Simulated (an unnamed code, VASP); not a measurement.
# Two plane-wave programs on Cr

The input INCAR:

```
SYSTEM = Cr
PREC = Accurate ; ENCUT = 520
EDIFF = 1E-6 ; ISMEAR = -1
SIGMA = 0.01 ; LREAL = .False.
LASPH = .True. ; NELM = 80
ALGO = Normal ; ISIF = 2
LWAVE = .False. ; LCHARG = .False.
GGA = PE ; NBANDS = 12
```

The input KPOINTS:

```
regular mesh
0
Gamma
  15 15 15
  0 0 0
```

File POSCAR:

```
Cr
1.0
   -1.4243177237      1.4243177237      1.4243177237
    1.4243177237     -1.4243177237      1.4243177237
    1.4243177237      1.4243177237     -1.4243177237
Cr
1
Direct
    0.0000000000      0.0000000000      0.0000000000
```

Input for the unnamed code:

```yaml
crystal:
  lattice:
    - [-1.4243177237, 1.4243177237, 1.4243177237]
    - [1.4243177237, -1.4243177237, 1.4243177237]
    - [1.4243177237, 1.4243177237, -1.4243177237]
  atoms:
    - { symbol: Cr, position: [0.0, 0.0, 0.0] }
hamiltonian:
  xc: pbe
  pseudopotentials:
    kind: paw
    paw:
      Cr: "pseudopotentials/Cr.paw"
basis:
  ecutwfc: 420
  fft_grid_basis: typed
kpoints:
  mp_grid: { grid: [15, 15, 15], shift: [0, 0, 0] }
magnetization:
  spin_polarized: false
scf:
  occupations: { method: fermi_dirac, width: 0.01 }
  lower_state_search: "off"
output:
  stress: true
  write_density: true
  write_potential: true
  elf: true
  volumetric_format: npy
```

Alike in both runs: task single point; functional PBE; k mesh 15 × 15 × 15; occupations fermi-dirac, width 0.01 eV; no spin polarisation.

|  | VASP | unnamed code |
| --- | --- | --- |
| version | VASP 6.6.1 | unnamed code |
| potentials or method | VASP PAW PBE potentials, release 64 (Cr_pv) | plane waves (420 eV) with PAW, scalar-relativistic |
| plane-wave cutoff (eV) | 520 | 420 |
| valence electrons in the cell | 12 | 14 |

```csv
,VASP,unnamed code,unnamed code less VASP
pressure (GPa),-0.9,-0.3,+0.58
```

The functional is the same, so the differences come from potentials, cutoffs and numerics. The two sets of potentials don't hold the same shells in valence.

Caveats: the run has no spin polarisation. Spin polarisation is off, so any magnetic state and its effect on volume and gap are missing.

Time and hardware:

|  | unnamed code | VASP |
| --- | --- | --- |
| wall time | 2.5 s | not given |
| run on | 1 thread | 1 core |
| processor | Intel Xeon Platinum 8259CL (Skylake/Cascade Lake) | Intel Xeon 6975P-C |
| launch command | `dft run input.yaml --threads 1 --pin off --max-ram 3584MiB --backend cpu --events-out ev --progress --plain --runs-dir out` | `mpirun -np 1 vasp_std > vasp.out` |

Each time is that of a single run on a host shared with other jobs, which can slow it. A run may also have computed things that aren't shown. The unnamed code was a development build. These times show the scale of the cost.
